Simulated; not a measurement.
## Relaxing an invented AlH₂ structure

The calculation used an electronic-structure code, DFT PBE, scalar-relativistic, plane waves, PAW. Cutoff 420 eV, Gaussian smearing, Γ-centred meshes. Cell and atoms relax first on a coarse mesh and then on a finer one. In between, the cell is made exact in the group found at 0.06 Å. In metals the finer mesh still leaves noise of several meV/atom or more. The steps can't lower the symmetry of their start. No spin polarisation.

The guess for AlH₂ was made by a generator: 4-connected net, bridging atoms on its edges, bridges bent (R32, No. 155). The dimensions are guesses.

```cif
data_structure
_symmetry_space_group_name_H-M 'R32:H'
_symmetry_Int_Tables_number 155
_cell_length_a 9.1643
_cell_length_b 9.1643
_cell_length_c 8.1495
_cell_angle_alpha 90.000
_cell_angle_beta 90.000
_cell_angle_gamma 120.000
_cell_volume 592.74
loop_
_atom_site_label
_atom_site_type_symbol
_atom_site_symmetry_multiplicity
_atom_site_Wyckoff_symbol
_atom_site_fract_x
_atom_site_fract_y
_atom_site_fract_z
_atom_site_occupancy
Al1 Al 6 c 0.00000 0.00000 0.32954 1
Al2 Al 9 d 0.27885 0.33333 0.33333 1
H1 H 3 b 0.00000 0.00000 0.50000 1
H2 H 18 f 0.15170 0.19259 0.29670 1
H3 H 9 e 0.31502 0.31502 0.50000 1
```

Energies over the elements count from the elements' standard structures at the same level (H₂ as a molecule), with no fitted energy shifts.

**Question.** Which structure results?

**Answer.** The symmetry stays R32 (No. 155). The volume per atom shrinks by 25.6 %, from 13.2 to 9.8 Å³. The shortest distance goes from 1.27 Å (Al–H) to 1.72 Å (Al–H). The ratio c/a of the conventional cell changes by a factor of 1.22. The energy falls by about 1.1 eV/atom (the start's value is from the coarse mesh). The end is written in a standard setting, so origin, axes and order of atoms can differ from the start's. Conventional cell: a = 7.766 Å, c = 8.440 Å. Al on a site of symmetry 3 has 4 H at 1.72–1.74 Å; Al on a site of symmetry 2 is surrounded by 4 H at 1.77–1.85 Å; H on a site of symmetry 32 has 2 Al at 1.74 Å; around H on a site of symmetry 1 lie 1 Al at 1.72 Å and 1 Al at 1.85 Å; around H on a site of symmetry 2 lie 2 Al at 1.77 Å.

```xyz
15
Lattice="3.8832 2.2420 2.8134 -3.8832 2.2420 2.8134 0.0000 -4.4840 2.8134" Properties=species:S:1:pos:R:3 pbc="T T T"
Al    0.0000    0.0000    2.4806
Al    0.0000    0.0000    5.9597
Al    2.2068    2.2420    2.8134
Al   -3.0450    0.7901    2.8134
Al    0.8382   -3.0321    2.8134
H     0.0000    0.0000    4.2202
H     1.6471    0.5124    2.4760
H    -1.2673    1.1703    2.4760
H    -0.3799   -1.6826    2.4760
H     1.6471   -0.5124    5.9643
H    -0.3799    1.6826    5.9643
H    -1.2673   -1.1703    5.9643
H     1.1605    2.0100    4.2202
H     1.1605   -2.0100    4.2202
H    -2.3209    0.0000    4.2202
```

**Question.** How does it come out in energy, and is it a metal?

**Answer.** The energy over the elements is +0.21 eV/atom. The gap on the 6×6×6 mesh of the 15-atom cell is 0 eV (a metal).

The separate elements lie lower, so it is unstable against them.

The last run used Gaussian smearing of 0.10 eV. The cell is a metal run without spin; a magnetic state may lie lower. With hydrogen, zero-point motion can shift formation energies by some tens of meV/atom. A structure relaxed within its symmetry needn't be a true minimum.

Wall time of the runs with 15 atoms in the input, where recorded: PBE single point, 3.8 s; PBE cell relaxation (2 runs), 73 s to 2.1 min each. They ran on one thread of Intel Xeon Platinum 8259CL (Skylake/Cascade Lake). Launch command: `dft run input.yaml --threads 1 --pin off --max-ram 2560MiB --backend cpu --events-out ev --progress --plain --runs-dir out`. The times give a sense of scale, and aren't a controlled comparison. The hosts were shared, so the times are rough. The program was a development build.
